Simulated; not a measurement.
Method: DFT PBE, scalar-relativistic, plane waves, PAW. Settings: cutoff 420 eV, Γ-centred meshes spaced at most about 0.3 Å⁻¹, and about 0.25 Å⁻¹ or finer for metals (2π included), Gaussian smearing. No spin polarisation.

Energies over the elements count from the elements' standard structures at the same level (Cl₂ as a molecule), with no fitted energy shifts.

These are static total energies at zero pressure. Only the structures computed here compete, so a lower one can exist. No dispersion correction is applied, so the spacing and binding between layers, chains or molecules are poorly described.

A search for Ge3Cl2 gave 4 distinct relaxed structures. Coordination counts Cl atoms around Ge (those within 1.25 times the shortest such distance or 1.15 times the sum of covalent radii; the shortest distance is added where it is long for a bond; a slash parts the counts of unlike sites). Cells relaxed within their symmetry can be saddle points.

Q: Which structure of Ge3Cl2 came out lowest?

A: The one with space group P-3m1 (No. 164), reached from: a cell proposed by chemical analogy. It has a = 4.158 Å, c = 20.277 Å, 30.4 Å³/atom, no gap on the mesh. Ge on its first site has 1 Cl at 2.18 Å and 3 Ge at 2.50 Å; Ge on its second site has 1 Cl at 2.18 Å and 3 Ge at 2.52 Å; Ge on its third site is surrounded by 4 Ge at 2.49–2.52 Å; Cl on its first site has 1 Ge at 2.18 Å; 1 more site not described. Its energy over the elements is −0.46 eV/atom. Whether it is stable depends on the other phases of the system, which aren't compared here. An observed structure of this formula, if there is one, may be missing.

```cif
data_structure
_symmetry_space_group_name_H-M 'P 1'
_symmetry_Int_Tables_number 1
_cell_length_a 4.1580
_cell_length_b 4.1580
_cell_length_c 20.2773
_cell_angle_alpha 90.000
_cell_angle_beta 90.000
_cell_angle_gamma 120.000
_cell_volume 303.61
loop_
_atom_site_label
_atom_site_type_symbol
_atom_site_fract_x
_atom_site_fract_y
_atom_site_fract_z
_atom_site_occupancy
Ge1 Ge 0.66667 0.33333 0.98274 1
Ge2 Ge 0.33333 0.66667 0.01726 1
Ge3 Ge 0.33333 0.66667 0.59944 1
Ge4 Ge 0.00000 0.00000 0.56149 1
Ge5 Ge 0.66667 0.33333 0.40056 1
Ge6 Ge 0.00000 0.00000 0.43851 1
Cl1 Cl 0.66667 0.33333 0.87507 1
Cl2 Cl 0.33333 0.66667 0.12493 1
Cl3 Cl 0.33333 0.66667 0.70695 1
Cl4 Cl 0.66667 0.33333 0.29305 1
```

Q: How much higher is the P-3m1 structure with 33.2 Å³/atom and coordination Ge 4 from 4.8 Å/6 from 2.7 Å (reached from: a cell proposed by chemical analogy)?

A: 170 meV/atom. It has no gap on its mesh. It holds Ge–Ge nets (shortest 2.42 Å).

Q: How much higher is the Pn-3m structure with 28.8 Å³/atom and coordination Ge 4 from 2.9 Å (reached from: Mg3P2 type (Pn-3m))?

A: 0.96 eV/atom. It has no gap on its mesh.

Some candidate types were left out of the draw beforehand, so a known form may be missing.
